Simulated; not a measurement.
Trial structures of Ti2SeS: starts and ends

All numbers below come from DFT PBE, scalar-relativistic, plane waves, PAW. All cells share a 420 eV cutoff and Γ-centred k meshes spaced about 0.3 Å⁻¹ or finer (0.25 for metals, 2π included). No spin polarisation in the final relaxations.

Each guess was relaxed in cell and atoms at zero pressure, within the symmetry of its start. These are static total energies at zero pressure. Coordination counts S or Se atoms around Ti (for each partner element, those within 1.25 times its shortest distance or 1.15 times the sum of covalent radii, where it is the nearest in units of that sum or under 1.3).

| guess | made from | start group | V start (Å³/atom) | end group | V end (Å³/atom) | coordination at the end | gap on mesh (eV) | E over the lowest end (meV/atom) |
| --- | --- | --- | --- | --- | --- | --- | --- | --- |
| 1 | a cell proposed by chemical analogy | Pmn2_1 | 19.1 | Pmn2_1 | 16.4 | Ti 6 | 0 | 45 |
| 2 | a cell proposed by chemical analogy | P6_3/mmc | 19.1 | ? | ? | ? | ? | ? |
| 3 | a cell proposed by chemical analogy | R-3m | 19.1 | R-3m | 16.7 | Ti 6 | 0 | 160 |
| 4 | a cell proposed by chemical analogy | P-6m2 | 19.1 | P-6m2 | 16.0 | Ti 6 | 0 | 0 |

Guess 2 as it starts:

```
Ti Se S
1.0
     3.70000    0.00000    0.00000
    -1.85000    3.20429    0.00000
     0.00000    0.00000   12.88000
Ti Se S
4 2 2
Direct
  0.66667 0.33333 0.88000
  0.33333 0.66667 0.12000
  0.66667 0.33333 0.62000
  0.33333 0.66667 0.38000
  0.33333 0.66667 0.75000
  0.66667 0.33333 0.25000
  0.00000 0.00000 0.00000
  0.00000 0.00000 0.50000
```

Question: Predict the end of this guess and its energy over the lowest end.

Answer: It ends in space group P6_3/mmc (No. 194), with a = 3.602 Å, c = 11.744 Å, 16.5 Å³/atom and no gap; its coordination is Ti 6. It lies 94 meV/atom over the lowest end, above guess 1 and below guess 3. Counting S or Se atoms around Ti, this end and the lowest (guess 4) both have Ti 6.

```cif
data_structure
_symmetry_space_group_name_H-M 'P6_3/mmc'
_symmetry_Int_Tables_number 194
_cell_length_a 3.6016
_cell_length_b 3.6016
_cell_length_c 11.7444
_cell_angle_alpha 90.000
_cell_angle_beta 90.000
_cell_angle_gamma 120.000
_cell_volume 131.93
loop_
_atom_site_label
_atom_site_type_symbol
_atom_site_symmetry_multiplicity
_atom_site_Wyckoff_symbol
_atom_site_fract_x
_atom_site_fract_y
_atom_site_fract_z
_atom_site_occupancy
Ti1 Ti 4 f 0.66667 0.33333 0.89861 1
Se1 Se 2 d 0.33333 0.66667 0.75000 1
S1 S 2 a 0.00000 0.00000 0.00000 1
```

The zero of energy is the elements' standard structures at the same level; no fitted shifts are applied.

Question: Is the lowest end bound against the elements?

Answer: Yes: its formation energy is −1.31 eV/atom. Whether it is stable depends on the other phases of the system, which aren't compared here.

The zero gap of P-6m2 may come from the functional, which often closes small gaps, or the cell may be a true semimetal. The reference forms of S and Se are held partly by dispersion forces, which this level lacks. With atoms moved at random, P-6m2 and P6_3/mmc came back. Without a clear test, and held by symmetry: Pmn2_1 and R-3m. A lower structure may well exist outside this small set. Some structure types and database cells were kept out of the candidates from the start, so a known form may be missing.

Run times: 8 of the runs behind this (PBE cell relaxation; inputs of 4 to 8 atoms) needed 49 s to 9 min of wall time each (median 2.2 min), on one thread of Intel Xeon at 2.5 GHz (Skylake/Cascade Lake). Launch command: `dft run input.yaml --threads 1 --pin off --max-ram 2560MiB --backend cpu --events-out ev --progress --plain --runs-dir out`. The hosts were shared, so the times are rough. The program was a development build.
